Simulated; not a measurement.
AlAs built on the zincblende prototype, relaxed with r2SCAN: space group F-43m (No. 216), cubic; conventional cell a = 5.678 Å, 22.88 Å³ an atom. Al has 4 As at 2.46 Å; As has 4 Al at 2.46 Å. It was then strained (uniaxial along z, other directions held), atoms relaxed again within the symmetry left. Unstrained, HSE06 gives 2.093 eV (Γ → X, 6×6×6 mesh), and the band edges keep their places in every row. Only one sign of strain is shown, since it lowers the symmetry, and equivalent edge states can then move with another slope on the other side. Stress is positive in compression. No spin polarisation and no zero-point or thermal motion.

Axes as in this cell:
```yaml
crystal:
  lattice:
    - [0.00000, 2.83892, 2.83892]
    - [2.83892, 0.00000, 2.83892]
    - [2.83892, 2.83892, 0.00000]
  atoms:
    - { symbol: Al, position: [0.00000, 0.00000, 0.00000] }
    - { symbol: As, position: [0.25000, 0.25000, 0.25000] }
```

```csv
strain (%),ε,"ΔE_g, HSE06 (eV)","Δσ_zz, r2SCAN (GPa)"
+1.0,+0.0100,-0.018,-1.16
+3.0,+0.0300,-0.054,-3.42
+3.27,+0.0327,-0.059,-3.72
+4.0,+0.0400,-0.072,-4.52
```

Fit ΔE_g = a x + b x² to these rows by least squares, with x = ε.
The normal equations take Σx² = 3.669e-03, Σx³ = 1.270e-04, Σx⁴ = 4.523e-06, ΣxΔE = -6.609e-03 and Σx²ΔE = -2.287e-04, and give a = -1.80 eV, b = +0.1 eV; the largest residual is 0.000 eV.

Fit the change of σ_zz in the same way.
Δσ_zz = -117.0 x + (100) x² GPa. The slope, 117 GPa, is C₁₁ in these axes.

Predict the withheld row at +2.0 % (x = +0.0200).
ΔE_g ≈ -1.80 × (+0.0200) + (0.1) × (+0.0200)² = -0.036 eV, and Δσ_zz ≈ -2.30 GPa. The runs give -0.036 eV and -2.30 GPa, off by 0.000 eV and 0.00 GPa.

The runs are scalar-relativistic, without spin-orbit coupling.

Where an edge lies off the special points, it is a point of the mesh or the k point where a search put PBE's edge or least direct gap, reused for the other functionals, whose own edges may lie a little apart.

The meshes of the hybrids are coarse, so their gaps aren't converged to the digits shown.

Wall time of the runs with 2 atoms in the input: r2SCAN single point (6 runs), 2.2 to 3.6 s each on 2 to 4 threads; HSE06 single point (6 runs), 20 to 47 s each on 2 to 4 threads, plus one NVIDIA H100 GPU for 5 of the runs. They ran on 2 to 4 threads of AMD EPYC 7R13 (Zen 3), where recorded, plus one NVIDIA H100 GPU for 5 of the runs. The times give a sense of scale, and aren't a controlled comparison. Some hosts were shared, and the program was a development build.
